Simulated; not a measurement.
Input

```yaml
crystal:
  lattice:
    - [3.2045059552, 0.0, 0.0]
    - [-1.6022529776, 2.7751835638, 0.0]
    - [0.0, 0.0, 5.0738215932]
  atoms:
    - { symbol: Hf, position: [0.3333333333, 0.6666666667, 0.25] }
    - { symbol: Hf, position: [0.6666666667, 0.3333333333, 0.75] }
hamiltonian:
  xc: pbe
  pseudopotentials:
    kind: paw_fr
    paw:
      Hf: "pseudopotentials/Hf.paw"
basis:
  ecutwfc: 420
  fft_grid_basis: typed
kpoints:
  mp_grid: { grid: [11, 11, 6], shift: [0, 0, 0] }
magnetization:
  noncollinear: true
  spin_orbit: true
scf:
  occupations: { method: fermi_dirac, width: 0.1 }
```

Terminal output

```
Engine: dft, x86_64-unknown-linux-gnu
Pseudopotentials: kind: paw_fr
Pseudopotential: Hf, paw_fr, valence charge 26, recommended cutoff 420 eV (normal) 
Functional definition: PBE
  parameter kappa = 0.804
  parameter beta = 0.06672455060314922
  exchange = pbe_x(kappa = kappa, mu = beta*pi^2/3)
  correlation = pbe_c(beta = beta)
non-collinear run that drives no moment, with spin-orbit: no starting moment large enough to seed its density (crystal.atoms[].spin), no starting occupations that ask for one, no magnetisation constraint and no magnetic field, so the semilocal B_xc is pinned to zero
Crystal: 2 atoms, lattice volume = 45.122 Å³
Basis set: ecut = 420 eV, 881 PW (Γ)
Bands: 64, of which v1, the nominal top of the filled ones, is band 52 counted from 1 (51 counted from 0)
Symmetry: 24 space group operations + 24 with time reversal
Magnetic group: BNS 194.264 (UNI 1494), of the structure as read, at distance tolerance 3.6e-5 Å
k-points: 64 of 726
Projection manifold: j_resolved (fully-relativistic pseudo-atomic orbitals)
Non-local potential: Hf, projectors of the file, l = 0: 3, l = 1: 4, l = 2: 4, l = 3: 6
PAW form: soft (Blöchl's): semilocal exchange-correlation on the pseudo side does not see the compensation charge
PAW one-centre angular grid: Hf, 590 points (default); XC on 64 Gauss nodes
Initial density: superposition of atomic densities (chi_scale 0.1, normalization cell)
Initial wavefunctions: pseudopotential atomic-orbital guess
Functional: x = pbe(κ = 0.804, μ = 0.2195149727645171), c = pbe(β = 0.06672455060314922)
SCF iter   1: F=—  HF=-31480.245337 eV  |F-HF|=—  |Δ(HF+E_count)|=         —  Δρ=3.57e-2  dr2=7.01e-1  dr2_m=0.00e0 (ungated)  ethr=3.10e-3  |M|=0.00e0 ∫|m|=0.00e0 μB  |m|>n=0.0e0 m-floor=0.0e0 τ_xc=0.0e0  β_m=0.30  ⟨swp⟩=5.2  Hψ=7995  notcnv=0  defer=16
spin=Noncollinear: Kerker preconditioning applied to the charge; magnetization (m_x, m_y, m_z) channels mix plain (no charge-response kernel on spin).
SCF iter   2: F=—  HF=-31480.156847 eV  |F-HF|=—  |Δ(HF+E_count)|=   8.85e-2  Δρ=2.82e-2  dr2=4.37e-1  dr2_m=0.00e0 (ungated)  ethr=1.35e-3  |M|=0.00e0 ∫|m|=0.00e0 μB  |m|>n=0.0e0 m-floor=0.0e0 τ_xc=0.0e0  β_m=0.65  ⟨swp⟩=1.5  Hψ=2424  notcnv=0  defer=60
SCF iter   3: F=—  HF=-31480.048399 eV  |F-HF|=—  |Δ(HF+E_count)|=   1.08e-1  Δρ=9.05e-3  dr2=4.73e-2  dr2_m=0.00e0 (ungated)  ethr=8.41e-4  |M|=0.00e0 ∫|m|=0.00e0 μB  |m|>n=0.0e0 m-floor=0.0e0 τ_xc=0.0e0  β_m=0.54  ⟨swp⟩=2.1  Hψ=3478  notcnv=0  defer=82
SCF iter   4: F=—  HF=-31480.011187 eV  |F-HF|=—  |Δ(HF+E_count)|=   3.72e-2  Δρ=2.88e-3  dr2=1.80e-3  dr2_m=0.00e0 (ungated)  ethr=9.09e-5  |M|=0.00e0 ∫|m|=0.00e0 μB  |m|>n=0.0e0 m-floor=0.0e0 τ_xc=0.0e0  β_m=0.77  ⟨swp⟩=2.0  Hψ=4055  notcnv=0  defer=82
SCF iter   5: F=—  HF=-31480.014113 eV  |F-HF|=—  |Δ(HF+E_count)|=   2.93e-3  Δρ=1.35e-3  dr2=8.74e-4  dr2_m=0.00e0 (ungated)  ethr=3.46e-6  |M|=0.00e0 ∫|m|=0.00e0 μB  |m|>n=0.0e0 m-floor=0.0e0 τ_xc=0.0e0  β_m=0.83  ⟨swp⟩=2.0  Hψ=3687  notcnv=0  defer=82
SCF iter   6: F=—  HF=-31480.013976 eV  |F-HF|=—  |Δ(HF+E_count)|=   1.37e-4  Δρ=1.88e-4  dr2=1.36e-5  dr2_m=0.00e0 (ungated)  ethr=1.68e-6  |M|=0.00e0 ∫|m|=0.00e0 μB  |m|>n=0.0e0 m-floor=0.0e0 τ_xc=0.0e0  β_m=0.91  ⟨swp⟩=2.1  Hψ=2435  notcnv=0  defer=82
SCF iter   7: F=—  HF=-31480.013992 eV  |F-HF|=—  |Δ(HF+E_count)|=   1.53e-5  Δρ=5.26e-5  dr2=1.11e-6  dr2_m=0.00e0 (ungated)  ethr=2.62e-8  |M|=0.00e0 ∫|m|=0.00e0 μB  |m|>n=0.0e0 m-floor=0.0e0 τ_xc=0.0e0  β_m=0.96  ⟨swp⟩=2.1  Hψ=3732  notcnv=0  defer=82
SCF iter   8: F=-31480.013992 eV  HF=-31480.013992 eV  |F-HF|=1.38e-10  |Δ(HF+E_count)|=   3.76e-8  Δρ=8.42e-6  dr2=2.59e-8  dr2_m=0.00e0 (ungated)  ethr=1.92e-10  |M|=0.00e0 ∫|m|=0.00e0 μB  |m|>n=0.0e0 m-floor=0.0e0 τ_xc=0.0e0  ⟨swp⟩=2.6  Hψ=6098  notcnv=0
SCF 1 converged in 8 iterations: F = -31480.013992 eV  dr2 = 2.59e-8
SCF converged after 8 iterations
Magnetization: |M| = 0.0000 μB,  M = (+0.0000, +0.0000, +0.0000) μB
Absolute magnetization: 0.0000 μB (∫|m|)
  site 0: m = (+0.0000, +0.0000, +0.0000) μB, |m| = 0.0000 μB  (R = 1.30 Å)
  site 1: m = (+0.0000, +0.0000, +0.0000) μB, |m| = 0.0000 μB  (R = 1.30 Å)
Free energy (F): -31480.013992 eV
Harris-Foulkes:  -31480.013992 eV  (|F-HF|=1.38e-10)
Internal energy: -31479.956160 eV  (E = F + TS)
E sigma→0 (E₀):  -31479.985076 eV
Entropy (-TS):   -0.057831 eV (-28.916 meV/atom)
Fermi energy:    19.682238 eV
--- Per-component energies (eV) ---
  E_band       = 61.562137
  E_kinetic    = 848.054671
  E_local      = -10185.406763  (includes V_loc(G=0)·N_el)
  E_nonlocal   = -2491.528115
  E_hartree    = 4788.703277
  E_xc         = -599.330473
  E_vxc        = -531.917463  (∫ρ·V_xc dr)
  E_paw        = -13892.363732  (= ΣΔE_a)
  E_vpaw       = 2844.956148  (= ΣTr[D̂ρ^β])
  E_aug_tail   = -0.000002  (compensation charges beyond the density's cutoff)
  E_ewald      = -9948.085023
  E_smearing   = -0.057831  (= −TS)
  E_closure    = 0.000000  (closes the sum)
  Σ components = -31480.013992   (vs F -31480.013992, Δ=0.00e0)
```

The run behind this (2 atoms in its input) took 31 s on one thread (processor not recorded). The program was a development build.
